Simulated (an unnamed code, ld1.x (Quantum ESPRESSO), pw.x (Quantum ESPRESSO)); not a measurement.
From atom to crystal: PAW potential for B (Z = 5)

ld1.x (Quantum ESPRESSO) 7.5 input, shortened:

```
&input
   title='B', zed=5., rel=1, dft='PBESOL', iswitch=3,
   config='[He] 2s2 2p1'
 /
 &inputp
   pseudotype=3, lpaw=.true., tm=.true., lloc=-1, rcloc=2.80,
   nlcc=.true., new_core_ps=.true., rcore=1.30,
   which_augfun='PSQ', rmatch_augfun_nc=.true.
 /
4
2S  1  0   2.00   0.00  1.15  1.40  0.0
2S  1  0   0.00   0.40  1.15  1.40  0.0
2P  2  1   1.00   0.00  3.75  4.70  0.0
2P  2  1   0.00   0.30  3.75  4.70  0.0
 &test
   configts(1)='2s2 2p1'
 /
```

Atomic tests: cutoffs needed: 10 Ry and 18 Ry (the cutoffs (Ry, on a coarse ladder) from which the occupation-weighted sum of valence levels, in a spherical-Bessel basis at the reference potential, stays within 10 and 1 mRy of its value at 400 Ry); ghost test: no extra level below or beside the all-electron valence levels (s, p, d, f tested) (spherical-Bessel basis up to 400 Ry, 20 bohr box); configuration tests: 1 of 7 tests not solved or not reliable.

Crystal test: fcc B in pw.x 7.5, no spin, 18³ k-points, Fermi–Dirac smearing 0.01 Ry, cutoffs 40/320 Ry. The lattice is a test structure that the element need not adopt, and mesh and smearing are coarse.

pw.x input:

```
&control
  calculation='scf', prefix='x', pseudo_dir='./', outdir='./tmp', tstress=.true., disk_io='none'
/
&system
  ibrav=0, nat=1, ntyp=1, ecutwfc=40, ecutrho=320, nbnd=8,
  occupations='smearing', smearing='fd', degauss=0.01
/
&electrons
  conv_thr=1e-09, mixing_beta=0.4, electron_maxstep=70
/
ATOMIC_SPECIES
B 1.0 B.UPF
CELL_PARAMETERS angstrom
  0.00000000 1.42898750 1.42898750
  1.42898750 0.00000000 1.42898750
  1.42898750 1.42898750 0.00000000
ATOMIC_POSITIONS crystal
B 0.0000 0.0000 0.0000
K_POINTS automatic
18 18 18 0 0 0
```

```bash
pw.x < B.scf.in > B.scf.out
```

Task: How does the run end?

Result: Failed (cdiaghg: S matrix not positive definite). The largest radius (4.70 bohr) exceeds half the bond length (1.91 bohr), so the spheres overlap, which is one possible source of error among others. Atomic configuration tests: 1 of 7 tests not solved or not reliable. The log shows:

```
Message from routine setup:
     using ibrav=0 with symmetry is DISCOURAGED, use correct ibrav instead
     lattice parameter (alat)  =       3.8189  a.u.
     unit-cell volume          =      39.3833 (a.u.)^3
     number of electrons       =         3.00
     number of Kohn-Sham states=            8
     kinetic-energy cutoff     =      40.0000  Ry
     charge density cutoff     =     320.0000  Ry
     scf convergence threshold =      1.0E-09
     Exchange-correlation= SLA  PW   PSX  PSC
     number of k points=   195  Fermi-Dirac smearing, width (Ry)=  0.0100
     Error in routine cdiaghg (11):
     S matrix not positive definite
```
